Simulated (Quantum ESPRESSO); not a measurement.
Crystal: CuO.

```
Cu O
1.0
     2.83633    0.00000    0.00000
    -1.41816    2.45633    0.00000
     0.00000    0.00000    2.76811
Cu O
1 1
Direct
  0.00000 0.00000 0.00000
  0.66667 0.33333 0.50000
```

Measurements of this composition are mostly on another form, of space group No. 15.

Base run:

| Quantity | Value |
| --- | --- |
| Program | Quantum ESPRESSO 7.5 |
| Functional | LDA |
| Potentials or basis | SSSP 1.3 efficiency PBE |
| Cutoff | 748 eV |
| Density cutoff | 5987 eV |
| k mesh | 11 × 11 × 10 |
| Occupations | fermi-dirac, width 0.05 eV |
| Spin | no spin polarisation |

Its results: band gap on the k mesh none (metal or under the smearing width); pressure -16.5 GPa.

**Question.** The run is repeated on the same cell with these changes: hubbard terms from none to Cu d U = 1 eV. What comes out?

**Answer.** Band gap on the k mesh none (metal or under the smearing width); pressure -15.8 GPa.

Caveats: the potentials were made for another functional, which shifts forces and pressure; an odd number of electrons without spin polarisation forces a metal; a magnetic or distorted state may lie lower; the run has no spin polarisation; semilocal functionals often make such compounds metallic where correlation or magnetic order opens a gap, which also shifts bond lengths (some runs); U without spin polarisation on a metal has little footing (some runs).

Of two timed runs behind this (inputs of 2 atoms), the shorter took 49 s of wall time and the longer 62 s, on one thread of Intel Xeon Platinum 8259CL (Skylake/Cascade Lake). The hosts were shared with other jobs.
